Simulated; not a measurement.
# A free layer of TiO2

The task, for TiO2: relax the free sheet, then compute the sheet's bands, levels and charges.

Computed with an electronic-structure code (DFT PBE+D3(BJ), scalar-relativistic, plane waves, PAW, unless a step's input says otherwise).

1 further run of the same task is left out (it didn't finish). Runs told in other sessions of the task aren't counted.

**1. Starting point**

Symmetry: P-3m1, No. 164, trigonal system. The conventional cell has a = 3.049 Å, b = 3.049 Å, c = 32.000 Å, α = 90.00°, β = 90.00°, γ = 120.00°. Ti (site symmetry -3m) is surrounded by 6 O at 2.18 Å. O (site symmetry 3m) has 3 Ti at 2.18 Å in its first shell of neighbours.

Structure file:

```cif
data_structure
_symmetry_space_group_name_H-M 'P 1'
_symmetry_Int_Tables_number 1
_cell_length_a 3.0491
_cell_length_b 3.0491
_cell_length_c 32.0000
_cell_angle_alpha 90.000
_cell_angle_beta 90.000
_cell_angle_gamma 120.000
_cell_volume 257.64
loop_
_atom_site_label
_atom_site_type_symbol
_atom_site_fract_x
_atom_site_fract_y
_atom_site_fract_z
_atom_site_occupancy
Ti1 Ti 0.00000 0.00000 0.50000 1
O1 O 0.33333 0.66667 0.54041 1
O2 O 0.66667 0.33333 0.45959 1
```

**2. Probe: one point at the start**

Along c the cell is not periodic, so the sheet has no images above or below.

input.yaml

```yaml
crystal:
  lattice:
    - [3.0490656, 0.0, 0.0]
    - [-1.5245328, 2.6405682674, 0.0]
    - [0.0, 0.0, 32.0]
  atoms:
    - { symbol: Ti, position: [0.0, 0.0, 0.5], spin: 1.0 }
    - { symbol: O, position: [0.3333333333, 0.6666666667, 0.5404077924] }
    - { symbol: O, position: [0.6666666667, 0.3333333333, 0.4595922076] }
  periodic: [true, true, false]
basis:
  ecutwfc: 420
kpoints:
  mp_grid: { grid: [6, 6, 1] }
hamiltonian:
  xc: pbe
  dispersion: d3bj
scf:
  occupations: { method: gaussian, width: 0.1 }
  lower_state_search: "off"
output:
  forces: true
  stress: true
  eigenvalues: true
  populations: true
magnetization:
  spin_polarized: true
```

Launch:

```sh
> dft run input.yaml --threads 2 --pin off --max-ram 5120MiB --backend cpu --events-out ev --progress --plain --runs-dir out
```

Standard output, shortened:

```text
[...]
SCF converged after 17 iterations
Magnetization: 0.0000 μB (12.0000 up, 12.0000 down)
Absolute magnetization: 0.0000 μB (∫|ρ↑−ρ↓|, with the PAW one-centre terms)
Spin contamination: 0.0000 ħ² per cell (⟨S²⟩ above its minimum at these occupations)
Per-site moments (μB) at R_I (Å): [(-2.3525955574294486e-7, 0.9009995608188158), (1.2534779578677544e-7, 0.9009995608188159), (1.253477957982412e-7, 0.9009995608188158)]
Free energy (F): -3636.742262 eV
[...]
E sigma→0 (E₀):  -3636.742262 eV
Fermi energy:    -8.187118 eV
[...]
--- Forces (eV/Å), atoms counted from 1 ---
  atom   1  Ti    -0.00000000    -0.00000000     0.00000000
  atom   2  O     -0.00000000    -0.00000000    -4.87676908
  atom   3  O      0.00000000     0.00000000     4.87676908
[...]
--- 2D stress c σ (N/m, compression-positive) ---
      -11.328021      -0.000000      -0.000000
        0.000000     -11.328021       0.000000
        0.000000       0.000000       0.000000
  P = ½ c Tr σ = -11.3280 N/m
--- Band table (eV; the first three rows and the last of 14) ---
  k-point 0 ↑: bands = ["-66.0059", "-42.1235", "-42.0053", "-42.0053", "-25.3710", "-24.6635", "-12.1978", "-10.8299", "-10.8299", "-9.5429", "-8.8854", "-8.8854", "-6.9300", "-6.9300", "-6.4153", "-4.6136", "-4.6136"]
[...]
--- Löwdin populations: 3 sites ---
  site symbol       q [e]    m [muB]
     0     Ti     10.6887    -0.0000
     1      O      6.5964     0.0000
     2      O      6.5964     0.0000
  spilling = 0.004940 (of n_electrons = 24.000000)
```

It took 3.1 s on 2 threads of Intel Xeon 6975P-C (Granite Rapids), shared host; peak memory 0.57 GiB.

This gives gap on the mesh 1.40 eV; ionisation potential 8.89 eV; electron affinity 7.49 eV.

Largest force 4.88 eV/Å, gap on this mesh 1.40 eV. 

**3. A loose first relaxation**

Changes to input.yaml since step 2:

```diff
@@ -6,3 +6,3 @@
   atoms:
-    - { symbol: Ti, position: [0.0, 0.0, 0.5], spin: 1.0 }
+    - { symbol: Ti, position: [0.0, 0.0, 0.5] }
     - { symbol: O, position: [0.3333333333, 0.6666666667, 0.5404077924] }
@@ -19,3 +19,2 @@
   occupations: { method: gaussian, width: 0.1 }
-  lower_state_search: "off"
 output:
@@ -24,4 +23,6 @@
   eigenvalues: true
-  populations: true
-magnetization:
-  spin_polarized: true
+relax:
+  adjacent_minimum: "off"
+  f_tol: 0.05
+  max_steps: 80
+  cell: { stress_2d_tol: 0.02 }
```

Launch:

```sh
> dft run input.yaml --threads 2 --pin off --max-ram 5120MiB --backend cpu --events-out ev --progress --plain --runs-dir out
```

Standard output:

```text
Warning: RAYON_NUM_THREADS=2 ignored (pool sized by the plan → 2); use --threads N
Engine: dft, x86_64-unknown-linux-gnu
Pseudopotentials: kind: paw
Pseudopotential: Ti, paw, valence charge 12, recommended cutoff 420 eV (normal), Ti.paw
Pseudopotential: O, paw, valence charge 6, recommended cutoff 420 eV (normal), O.paw
Functional definition: PBE
  parameter kappa = 0.804
  parameter beta = 0.06672455060314922
  exchange = pbe_x(kappa = kappa, mu = beta*pi^2/3)
  correlation = pbe_c(beta = beta)
Crystal: 3 atoms, lattice volume = 257.641 Å³
Basis set: ecut = 420 eV, 5003 PW (Γ), exchange–correlation on 48×48×432 points (8 copies of the dense FFT grid, shifted against one another)
Bands: 16, of which v1, the nominal top of the filled ones, is band 12 counted from 1 (11 counted from 0)
Symmetry: 12 space group operations
Space group: P-3m1 (ITA 164), of the structure as read, at distance tolerance 6.4e-5 Å
k-points: 7 of 36
Non-local potential: Ti, projectors of the file, l = 0: 3, l = 1: 2, l = 2: 3, l = 3: 1
Non-local potential: O, projectors of the file, l = 0: 2, l = 1: 2, l = 2: 1
PAW form: soft (Blöchl's): semilocal exchange-correlation on the pseudo side does not see the compensation charge
PAW one-centre angular grid: Ti, 590 points (default); XC on 64 Gauss nodes
PAW one-centre angular grid: O, 110 points (default); XC on 64 Gauss nodes
Initial density: superposition of atomic densities (neutral atoms: chi_scale 0, normalization atom), corrected by the library's trained network
Initial wavefunctions: pseudopotential atomic-orbital guess
Functional: x = pbe(κ = 0.804, μ = 0.2195149727645171), c = pbe(β = 0.06672455060314922)
SCF iter   1: F=—  HF=-3636.742980 eV  |F-HF|=—  |Δ(HF+E_count)|=         —  Δρ=2.23e-3  dr2=1.82e-2  ethr=1.77e-3  ⟨swp⟩=10.4  Hψ=843  notcnv=0
preconditioner: auto → Resta (q_TF=auto, 1.837 Å⁻¹)  ε∞=2.3  [insulator: Δε(μ)=1.359 eV  Ē_g=8.179 eV  σ=0.100 eV  W_gap=1.00  n_scr=18 (ndim 8)  ℏωp=9.3 eV  f_vac=0.824  D(μ)=0.00/eV (n_scr^D=0)  ε∞_Penn≈2.3  vacuum switching on, ρ_ref=4.9e-3 e/Å³]
SCF iter   2: F=—  HF=-3636.748503 eV  |F-HF|=—  |Δ(HF+E_count)|=   5.52e-3  Δρ=4.28e-3  dr2=6.18e-2  ethr=7.60e-5  ⟨swp⟩=3.3  Hψ=305  notcnv=0
SCF iter   3: F=—  HF=-3636.741707 eV  |F-HF|=—  |Δ(HF+E_count)|=   6.80e-3  Δρ=8.10e-4  dr2=1.96e-3  ethr=7.60e-5  ⟨swp⟩=2.7  Hψ=207  notcnv=0
SCF iter   4: F=—  HF=-3636.742077 eV  |F-HF|=—  |Δ(HF+E_count)|=   3.69e-4  Δρ=1.54e-4  dr2=2.41e-5  ethr=8.17e-6  ⟨swp⟩=2.9  Hψ=185  notcnv=0
SCF iter   5: F=—  HF=-3636.742263 eV  |F-HF|=—  |Δ(HF+E_count)|=   1.86e-4  Δρ=4.94e-5  dr2=3.76e-6  ethr=1.00e-7  ⟨swp⟩=3.6  Hψ=264  notcnv=0
SCF iter   6: F=—  HF=-3636.742262 eV  |F-HF|=—  |Δ(HF+E_count)|=   5.77e-7  Δρ=1.47e-5  dr2=4.25e-7  ethr=1.57e-8  ⟨swp⟩=3.3  Hψ=233  notcnv=0
iter 7 did not close the SCF: its close was put off until two iterations running show no level that it waits for move by more than its bar (scf_convergence_deferred on its scf_iter line)
SCF iter   7: F=-3636.742262 eV  HF=-3636.742262 eV  |F-HF|=4.04e-8  |Δ(HF+E_count)|=   2.19e-8  Δρ=3.48e-6  dr2=2.55e-8  ethr=4.17e-10  ⟨swp⟩=11.1  Hψ=737  notcnv=0
SCF iter   8: F=-3636.742262 eV  HF=-3636.742262 eV  |F-HF|=2.79e-9  |Δ(HF+E_count)|=   5.01e-8  Δρ=7.96e-7  dr2=1.08e-9  ethr=1.06e-10  ⟨swp⟩=3.0  Hψ=421  notcnv=0
SCF 1 converged in 8 iterations: F = -3636.742262 eV  dr2 = 1.08e-9
relax step   1: F+E_penalty+E_count = -3636.74226249 eV  Δ(F+E_penalty+E_count) = +0.000e0 eV  max|allowed force component| = 4.877e0 eV/Å  Δτ_max = 0.0000 Å  P = -11.328 N/m  Ω = 257.641 Å³  fix = [c, alpha, beta]  reactions: c -0.000 N/m  (8 SCF iters, dr2 threshold 1.00e-7 eV, accepted)
Crystal: 3 atoms, lattice volume = 256.367 Å³
Basis set: ecut = 420 eV, 4967 PW (Γ), exchange–correlation on 48×48×432 points (8 copies of the dense FFT grid, shifted against one another)
Initial density: handed on by an earlier stage of this run
Initial wavefunctions: those handed on with the density
iter 1 solved again at ethr=1.65e-3 eV; its pass at ethr=3.10e-3 eV (dr2=3.95e-1 eV) is discarded
SCF iter   1: F=—  HF=-3638.398457 eV  |F-HF|=—  |Δ(HF+E_count)|=         —  Δρ=1.40e-2  dr2=4.00e-1  ethr=1.65e-3  ⟨swp⟩=1.4  Hψ=927  notcnv=0
preconditioner: auto → Resta (q_TF=auto, 1.838 Å⁻¹)  ε∞=2.0  [insulator: Δε(μ)=2.605 eV  Ē_g=9.188 eV  σ=0.100 eV  W_gap=1.00  n_scr=18 (ndim 8)  ℏωp=9.3 eV  f_vac=0.835  D(μ)=0.00/eV (n_scr^D=0)  ε∞_Penn≈2.0  vacuum switching on, ρ_ref=6.1e-3 e/Å³]
SCF iter   2: F=—  HF=-3638.307801 eV  |F-HF|=—  |Δ(HF+E_count)|=   9.07e-2  Δρ=9.53e-3  dr2=3.34e-1  ethr=1.65e-3  ⟨swp⟩=3.0  Hψ=253  notcnv=0
SCF iter   3: F=—  HF=-3638.279279 eV  |F-HF|=—  |Δ(HF+E_count)|=   2.85e-2  Δρ=6.95e-3  dr2=1.18e-1  ethr=1.39e-3  ⟨swp⟩=2.9  Hψ=206  notcnv=0
SCF iter   4: F=—  HF=-3638.262792 eV  |F-HF|=—  |Δ(HF+E_count)|=   1.65e-2  Δρ=3.55e-3  dr2=2.93e-2  ethr=4.93e-4  ⟨swp⟩=2.4  Hψ=215  notcnv=0
SCF iter   5: F=—  HF=-3638.258577 eV  |F-HF|=—  |Δ(HF+E_count)|=   4.22e-3  Δρ=3.76e-4  dr2=2.74e-4  ethr=1.22e-4  ⟨swp⟩=2.6  Hψ=195  notcnv=0
SCF iter   6: F=—  HF=-3638.258681 eV  |F-HF|=—  |Δ(HF+E_count)|=   1.04e-4  Δρ=1.24e-4  dr2=2.64e-5  ethr=1.14e-6  ⟨swp⟩=3.1  Hψ=227  notcnv=0
SCF iter   7: F=—  HF=-3638.258682 eV  |F-HF|=—  |Δ(HF+E_count)|=   1.48e-6  Δρ=4.24e-5  dr2=4.14e-6  ethr=1.10e-7  ⟨swp⟩=3.7  Hψ=269  notcnv=0
SCF iter   8: F=—  HF=-3638.258681 eV  |F-HF|=—  |Δ(HF+E_count)|=   1.38e-6  Δρ=1.58e-5  dr2=4.75e-7  ethr=1.72e-8  ⟨swp⟩=2.6  Hψ=210  notcnv=0
SCF iter   9: F=-3638.258681 eV  HF=-3638.258681 eV  |F-HF|=1.35e-8  |Δ(HF+E_count)|=   1.23e-7  Δρ=3.21e-6  dr2=2.37e-8  ethr=1.25e-9  ⟨swp⟩=10.0  Hψ=654  notcnv=0
SCF 2 converged in 9 iterations: F = -3638.258681 eV  dr2 = 2.37e-8
relax step   2: F+E_penalty+E_count = -3638.25868064 eV  Δ(F+E_penalty+E_count) = -1.516e0 eV  max|allowed force component| = 2.581e0 eV/Å  Δτ_max = 0.1949 Å  P = -9.163 N/m  Ω = 256.367 Å³  energy of the carried Pulay correction = +7.847e-4 eV  fix = [c, alpha, beta]  reactions: c -0.000 N/m  (9 SCF iters, dr2 threshold 3.00e-7 eV, accepted)
Crystal: 3 atoms, lattice volume = 239.832 Å³
Basis set: ecut = 420 eV, 4607 PW (Γ), exchange–correlation on 48×48×432 points (8 copies of the dense FFT grid, shifted against one another)
SCF iter   1: F=—  HF=-3638.863406 eV  |F-HF|=—  |Δ(HF+E_count)|=         —  Δρ=1.82e-2  dr2=7.97e-1  ethr=3.10e-3  ⟨swp⟩=12.1  Hψ=808  notcnv=0
preconditioner: auto → Resta (q_TF=auto, 1.859 Å⁻¹)  ε∞=1.8  [insulator: Δε(μ)=3.068 eV  Ē_g=10.673 eV  σ=0.100 eV  W_gap=1.00  n_scr=18 (ndim 8)  ℏωp=9.6 eV  f_vac=0.841  D(μ)=0.00/eV (n_scr^D=0)  ε∞_Penn≈1.8  vacuum switching on, ρ_ref=8.3e-3 e/Å³]
SCF iter   2: F=—  HF=-3638.612818 eV  |F-HF|=—  |Δ(HF+E_count)|=   2.51e-1  Δρ=9.35e-3  dr2=2.68e-1  ethr=3.10e-3  ⟨swp⟩=3.1  Hψ=305  notcnv=0
SCF iter   3: F=—  HF=-3638.582624 eV  |F-HF|=—  |Δ(HF+E_count)|=   3.02e-2  Δρ=6.94e-3  dr2=1.13e-1  ethr=1.12e-3  ⟨swp⟩=3.3  Hψ=228  notcnv=0
SCF iter   4: F=—  HF=-3638.558928 eV  |F-HF|=—  |Δ(HF+E_count)|=   2.37e-2  Δρ=1.35e-3  dr2=3.54e-3  ethr=4.71e-4  ⟨swp⟩=3.4  Hψ=263  notcnv=0
SCF iter   5: F=—  HF=-3638.559016 eV  |F-HF|=—  |Δ(HF+E_count)|=   8.78e-5  Δρ=6.66e-4  dr2=8.10e-4  ethr=1.47e-5  ⟨swp⟩=2.9  Hψ=245  notcnv=0
SCF iter   6: F=—  HF=-3638.558860 eV  |F-HF|=—  |Δ(HF+E_count)|=   1.55e-4  Δρ=2.09e-4  dr2=7.12e-5  ethr=3.38e-6  ⟨swp⟩=2.9  Hψ=185  notcnv=0
SCF iter   7: F=—  HF=-3638.558915 eV  |F-HF|=—  |Δ(HF+E_count)|=   5.48e-5  Δρ=1.82e-5  dr2=8.48e-7  ethr=2.97e-7  ⟨swp⟩=2.7  Hψ=224  notcnv=0
iter 8 did not close the SCF: its close was put off until two iterations running show no level that it waits for move by more than its bar (scf_convergence_deferred on its scf_iter line)
SCF iter   8: F=-3638.558915 eV  HF=-3638.558915 eV  |F-HF|=1.42e-8  |Δ(HF+E_count)|=   3.79e-7  Δρ=5.35e-6  dr2=4.44e-8  ethr=1.25e-9  ⟨swp⟩=13.4  Hψ=826  notcnv=0
SCF iter   9: F=-3638.558915 eV  HF=-3638.558915 eV  |F-HF|=1.59e-10  |Δ(HF+E_count)|=   1.06e-8  Δρ=7.52e-7  dr2=1.23e-9  ethr=1.85e-10  ⟨swp⟩=3.6  Hψ=422  notcnv=0
SCF 3 converged in 9 iterations: F = -3638.558915 eV  dr2 = 1.23e-9
relax step   3: F+E_penalty+E_count = -3638.55891482 eV  Δ(F+E_penalty+E_count) = -3.002e-1 eV  max|allowed force component| = 1.859e0 eV/Å  Δτ_max = 0.1993 Å  P = +8.168 N/m  Ω = 239.832 Å³  energy of the carried Pulay correction = +1.134e-2 eV  fix = [c, alpha, beta]  reactions: c +0.000 N/m  (9 SCF iters, dr2 threshold 3.00e-7 eV, accepted)
[... 15 lines left out ...]
relax step   4: F+E_penalty+E_count = -3638.71660133 eV  Δ(F+E_penalty+E_count) = -1.577e-1 eV  max|allowed force component| = 3.237e-1 eV/Å  Δτ_max = 0.0800 Å  P = -1.767 N/m  Ω = 248.326 Å³  energy of the carried Pulay correction = +5.830e-3 eV  fix = [c, alpha, beta]  reactions: c -0.000 N/m  (9 SCF iters, dr2 threshold 3.00e-7 eV, accepted)
[... 11 lines left out ...]
relax step   5: F+E_penalty+E_count = -3638.72528664 eV  Δ(F+E_penalty+E_count) = -8.685e-3 eV  max|allowed force component| = 3.284e-2 eV/Å  Δτ_max = 0.0104 Å  P = -0.265 N/m  Ω = 246.446 Å³  energy of the carried Pulay correction = +7.033e-3 eV  fix = [c, alpha, beta]  reactions: c -0.000 N/m  (6 SCF iters, dr2 threshold 3.00e-7 eV, accepted)
[... 12 lines left out ...]
relax step   6: F+E_penalty+E_count = -3638.72567863 eV  Δ(F+E_penalty+E_count) = -3.920e-4 eV  max|allowed force component| = 2.848e-3 eV/Å  Δτ_max = 0.0008 Å  P = -0.002 N/m  Ω = 246.038 Å³  energy of the carried Pulay correction = +7.295e-3 eV  fix = [c, alpha, beta]  reactions: c -0.000 N/m  (6 SCF iters, dr2 threshold 1.11e-7 eV, accepted)
[... 13 lines left out ...]
relax step   7: F+E_penalty+E_count = -3638.72041029 eV  Δ(F+E_penalty+E_count) = +5.268e-3 eV  max|allowed force component| = 2.622e-3 eV/Å  Δτ_max = 0.0000 Å  P = -0.170 N/m  Ω = 246.038 Å³  fix = [c, alpha, beta]  reactions: c -0.000 N/m  stress off target by 1.70e-1 N/m on what of the cell is left free  SCF on the basis re-selected at this cell (its energy is not comparable with the rows above)  (8 SCF iters)
[... 11 lines left out ...]
relax step   8: F+E_penalty+E_count = -3638.72073149 eV  Δ(F+E_penalty+E_count) = -3.212e-4 eV  max|allowed force component| = 1.583e-3 eV/Å  Δτ_max = 0.0012 Å  P = -0.007 N/m  Ω = 245.627 Å³  energy of the carried Pulay correction = +2.487e-4 eV  fix = [c, alpha, beta]  reactions: c -0.000 N/m  (5 SCF iters, dr2 threshold 4.58e-8 eV, accepted)
iter 1 solved again at ethr=4.96e-8 eV; its pass at ethr=3.10e-3 eV (dr2=1.19e-5 eV) is discarded
SCF iter   1: F=—  HF=-3638.720370 eV  |F-HF|=—  |Δ(HF+E_count)|=         —  Δρ=5.64e-6  dr2=2.21e-8  ethr=4.96e-8  ⟨swp⟩=7.0  Hψ=1429  notcnv=0
preconditioner: auto → Resta (q_TF=auto, 1.852 Å⁻¹)  ε∞=1.9  [insulator: Δε(μ)=2.761 eV  Ē_g=9.994 eV  σ=0.100 eV  W_gap=1.00  n_scr=18 (ndim 8)  ℏωp=9.5 eV  f_vac=0.841  D(μ)=0.00/eV (n_scr^D=0)  ε∞_Penn≈1.9  vacuum switching on, ρ_ref=7.2e-3 e/Å³]
SCF iter   2: F=—  HF=-3638.720481 eV  |F-HF|=—  |Δ(HF+E_count)|=   1.12e-4  Δρ=3.67e-6  dr2=2.25e-8  ethr=9.21e-11  ⟨swp⟩=3.6  Hψ=272  notcnv=0
SCF iter   3: F=—  HF=-3638.720481 eV  |F-HF|=—  |Δ(HF+E_count)|=   1.17e-9  Δρ=2.44e-6  dr2=7.17e-9  ethr=9.21e-11  ⟨swp⟩=3.1  Hψ=193  notcnv=0
SCF iter   4: F=—  HF=-3638.720481 eV  |F-HF|=—  |Δ(HF+E_count)|=  9.60e-10  Δρ=9.42e-7  dr2=9.17e-10  ethr=2.99e-11  ⟨swp⟩=2.4  Hψ=146  notcnv=0
SCF iter   5: F=—  HF=-3638.720481 eV  |F-HF|=—  |Δ(HF+E_count)|=  4.50e-10  Δρ=1.69e-7  dr2=2.85e-11  ethr=3.82e-12  ⟨swp⟩=3.0  Hψ=220  notcnv=0
SCF iter   6: F=—  HF=-3638.720481 eV  |F-HF|=—  |Δ(HF+E_count)|=  1.64e-11  Δρ=6.38e-8  dr2=4.17e-12  ethr=1.00e-12  ⟨swp⟩=1.9  Hψ=148  notcnv=0
SCF iter   7: F=-3638.720481 eV  HF=-3638.720481 eV  |F-HF|=6.37e-12  |Δ(HF+E_count)|=  4.09e-12  Δρ=1.99e-8  dr2=6.62e-13  ethr=1.00e-12  ⟨swp⟩=12.6  Hψ=777  notcnv=0
SCF 9 converged in 7 iterations: F = -3638.720481 eV  dr2 = 6.62e-13
relax step   9: F+E_penalty+E_count = -3638.72048145 eV  Δ(F+E_penalty+E_count) = +2.500e-4 eV  max|allowed force component| = 1.492e-3 eV/Å  Δτ_max = 0.0000 Å  P = -0.010 N/m  Ω = 245.627 Å³  fix = [c, alpha, beta]  reactions: c -0.000 N/m  stress off target by 1.05e-2 N/m on what of the cell is left free  SCF on the basis re-selected at this cell (its energy is not comparable with the rows above)  (7 SCF iters)
basis re-selected at this cell: Δ(F+E_penalty+E_count) = +2.500e-4 eV, ΔP = -0.003 N/m vs the last step (what re-selecting the basis moved, of the pressure what is left beyond the Pulay correction that the steps carried, after the strain that the cell walked since its last selection, with what the two solves' SCF thresholds leave and, on support functions, any second-order correction that the steps lacked; it is no measure of the basis error at this ecutwfc). This SCF's stress stands 1.05e-2 N/m from its target on what of the cell is left free (relax.cell.stress_2d_tol is 2.00e-2 N/m) and its largest allowed force component is 1.49e-3 eV/Å (relax.f_tol is 5.00e-2 eV/Å): within both
SCF converged after 7 iterations
Free energy (F): -3638.720481 eV
Harris-Foulkes:  -3638.720481 eV  (|F-HF|=6.37e-12)
Internal energy: -3638.720481 eV  (E = F + TS)
E sigma→0 (E₀):  -3638.720481 eV
Fermi energy:    -6.954168 eV
--- Per-component energies (eV) ---
  E_band       = -598.450494
  E_kinetic    = 622.615439
  E_local      = -49369.152543  (includes V_loc(G=0)·N_el)
  E_nonlocal   = 98.354565
  E_hartree    = 24299.601856
  E_xc         = -246.205959
  E_vxc        = -311.760528  (∫ρ·V_xc dr)
  E_paw        = -1360.782623  (= ΣΔE_a)
  E_vpaw       = -237.716258  (= ΣTr[D̂ρ^β])
  E_aug_tail   = 0.005130  (compensation charges beyond the density's cutoff)
  E_ewald      = 22317.248538
  E_disp       = -0.404884  (pairwise vdW)
  E_smearing   = -0.000000  (= −TS)
  E_closure    = -0.000000  (closes the sum)
  Σ components = -3638.720481   (vs F -3638.720481, Δ=0.00e0)
--- Forces (eV/Å), atoms counted from 1 ---
  atom   1  Ti     0.00000000     0.00000000     0.00000000
  atom   2  O     -0.00000000    -0.00000000    -0.00149150
  atom   3  O      0.00000000     0.00000000     0.00149150
  max |Σ_I F_I| component: 1.85e-17 eV/Å
--- 2D stress c σ (N/m, compression-positive) ---
       -0.010498      -0.000000      -0.000000
       -0.000000      -0.010498       0.000000
       -0.000000       0.000000      -0.000000
  P = ½ c Tr σ = -0.0105 N/m
--- Band table (eV; the first three rows and the last of 7) ---
  k-point 0: bands = ["-64.5874", "-40.8604", "-40.5757", "-40.5757", "-25.7407", "-23.9633", "-11.9845", "-11.9269", "-11.9269", "-8.9688", "-8.4843", "-8.4843", "-5.5754", "-5.5754", "-3.8628", "-1.3785"]
  k-point 1: bands = ["-64.5688", "-40.8277", "-40.7314", "-40.6051", "-25.3973", "-24.1346", "-12.0577", "-11.6605", "-11.6116", "-9.6510", "-8.9800", "-8.5049", "-5.3114", "-5.0430", "-3.9783", "-2.0741"]
  k-point 2: bands = ["-64.5312", "-41.0347", "-40.7566", "-40.6633", "-24.8426", "-24.3074", "-12.2720", "-11.2723", "-11.2101", "-10.3369", "-9.4844", "-8.5278", "-5.1809", "-4.5427", "-4.3067", "-2.2629"]
  k-point 6: bands = ["-64.5029", "-40.9835", "-40.9835", "-40.7076", "-24.4155", "-24.4155", "-11.8029", "-11.8029", "-11.0790", "-9.7648", "-9.7648", "-9.3900", "-5.3483", "-4.2880", "-4.2880", "-1.9528"]
--- Relaxed structure (7 steps of the walk, 7 accepted, 2 SCFs on fresh bases) ---
  F+E_penalty+E_count = -3638.72048145 eV   max|allowed force component| = 1.492e-3 eV/Å   (the final SCF, on the basis selected at the relaxed cell)
  cell:  # Å, volume = 245.6273 Å³
    - [2.9771316958590806, 1.9687682228467438e-33, -3.3007671463426946e-81]
    - [-1.4885658479295403, 2.578271679025811, 3.044859959218401e-81]
    - [-3.464161239530926e-80, 1.6899106493239468e-80, 32.0]
  atoms:
    - { symbol: Ti, position: [-1.3355238576534582e-34, -5.424629288403093e-34, 0.5] }
    - { symbol: O, position: [0.33333333333333337, 0.6666666666666667, 0.5302788381746136] }
    - { symbol: O, position: [0.6666666666666665, 0.33333333333333337, 0.46972116182538637] }
```

Wall time 9.2 s (2 threads of Intel Xeon 6975P-C (Granite Rapids), shared host); peak memory 0.52 GiB.

Relaxation path:

| step | energy from step 1 (eV/cell) | largest force component (eV/Å) |
| --- | --- | --- |
| 1 | 0.0000 | 4.8768 |
| 2 | -1.5164 | 2.5811 |
| 3 | -1.8167 | 1.8594 |
| 4 | -1.9743 | 0.3237 |
| 5 | -1.9830 | 0.0328 |
| 6 | -1.9834 | 0.0028 |
| 7 | -1.9781 | 0.0026 |
| 8 | -1.9785 | 0.0016 |
| 9 | -1.9782 | 0.0015 |

Step 1 is the start. Steps 7, 9 each repeat the geometry before them on a plane-wave basis chosen anew, so the energy can jump there without any move.

|  | before | after | change |
| --- | --- | --- | --- |
| a (Å) | 3.049 | 2.977 | -2.4 % |
| b (Å) | 3.049 | 2.977 | -2.4 % |
| γ (°) | 120.00 | 120.00 | -0.0 % |
| thickness between outer atoms (Å) | 2.586 | 1.938 | -25.1 % |

This gives gap on the mesh 2.76 eV; ionisation potential 8.34 eV; electron affinity 5.58 eV.

Plane-averaged electrostatic potential energy of an electron across the slab, counted from the valence-band top:

(z (Å), V (eV)): (9.19, 8.34), (9.48, 8.34), (9.78, 8.34), (10.07, 8.34), (10.37, 8.34), (10.67, 8.34), (10.96, 8.34), (11.26, 8.34), (11.56, 8.34), (11.85, 8.34), (12.15, 8.34), (12.44, 8.33), (12.74, 8.33), (13.04, 8.32), (13.33, 8.28), (13.63, 8.18), (13.93, 7.86), (14.22, 6.96), (14.52, 3.06), (14.81, -2.68), (15.11, -7.08), (15.41, -9.83), (15.70, -10.42), (16.00, -11.35), (16.30, -10.42), (16.59, -9.83), (16.89, -7.08), (17.19, -2.68), (17.48, 3.06), (17.78, 6.96), (18.07, 7.86), (18.37, 8.18), (18.67, 8.28), (18.96, 8.32), (19.26, 8.33), (19.56, 8.33), (19.85, 8.34), (20.15, 8.34), (20.44, 8.34), (20.74, 8.34), (21.04, 8.34), (21.33, 8.34), (21.63, 8.34), (21.93, 8.34), (22.22, 8.34), (22.52, 8.34), (22.81, 8.34)

[end of part 1 of 3]
